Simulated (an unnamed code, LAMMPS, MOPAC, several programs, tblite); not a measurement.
**MoS2 (bilayer, stacking AB') from semi-empirical methods to plane-wave DFT**

A MoS2 bilayer, stacking AB', relaxed with r2SCAN+rVV10 in the unnamed code, was computed with several methods. In-plane lattice: a = 3.172 Å, b = 3.172 Å, γ = 120.0°; thickness between the outer nuclei 9.91 Å. Mo has 6 S at 2.40 Å; S has 3 Mo at 2.40 Å. Simulation only: spin-unpolarised, and no claim that this is the phase found in nature.

```cif
data_structure
_symmetry_space_group_name_H-M 'P 1'
_symmetry_Int_Tables_number 1
_cell_length_a 3.1716
_cell_length_b 3.1716
_cell_length_c 43.3800
_cell_angle_alpha 90.000
_cell_angle_beta 90.000
_cell_angle_gamma 120.000
_cell_volume 377.89
loop_
_atom_site_label
_atom_site_type_symbol
_atom_site_fract_x
_atom_site_fract_y
_atom_site_fract_z
_atom_site_occupancy
Mo1 Mo 0.33333 0.66667 0.24434 1
S1 S 0.66667 0.33333 0.28021 1
S2 S 0.66667 0.33333 0.20847 1
Mo2 Mo 0.00000 0.00000 0.40112 1
S3 S 0.66667 0.33333 0.43698 1
S4 S 0.66667 0.33333 0.36525 1
```
The sheet repeats along a and b alone.

Gaps and times are for a single point on this cell. Times are rough, from shared hosts (Arm Neoverse V1), and each method has its own mesh and cell size. PM6 (MOPAC): levels, charges or heat of formation failed a check of plausibility, so no values are given. PM6 (MOPAC), PM7 (MOPAC), GFN1-xTB (tblite), GFN2-xTB (tblite) treat a cluster of cells at its zone centre, which samples few k points: where these miss a band edge, the gap comes out too large for that reason alone. Gaps from k meshes are read at a limited set of points (mesh, symmetry points, PBE's band edges), so each method's own least gap may be somewhat smaller. Force fields have no electrons; where one was fitted to this phase, its volume and modulus reflect the fit. xTB and the PM methods were fitted mostly to molecules, and can miss a solid's gap by electronvolts. d marks a direct gap, i an indirect one (no mark: not told apart), a dash a value that wasn't computed or didn't pass its checks.

```tsv
method	kind	gap (eV)	atoms computed	processor time
MoS.rebomos (LAMMPS)	force field	–	6	–
GFN1-xTB (tblite)	tight binding	1.66	54	–
GFN2-xTB (tblite)	tight binding	1.86	54	–
light PBE (260 eV, its own mesh)	light plane-wave	1.42 i	6	4.9 s
PBE	semilocal	1.43 i	6	24 s
r2SCAN	semilocal	1.52 i	6	53 s
PM7 (MOPAC)	semi-empirical	4.00	54	–
PM6 (MOPAC)	semi-empirical	–	54	–
```

Against r2SCAN (1.52 eV) the nearest gap at the points sampled is that of PBE (-0.08 eV) and the farthest that of PM7 (MOPAC) (+2.49 eV). r2SCAN is only a yardstick of convenience: semilocal gaps usually lie below measured ones, which GLLB-SC and hybrids aim to mend.

Runs without a result: GLLB-SC (GPAW) (single point).

Spin-orbit coupling is left out.
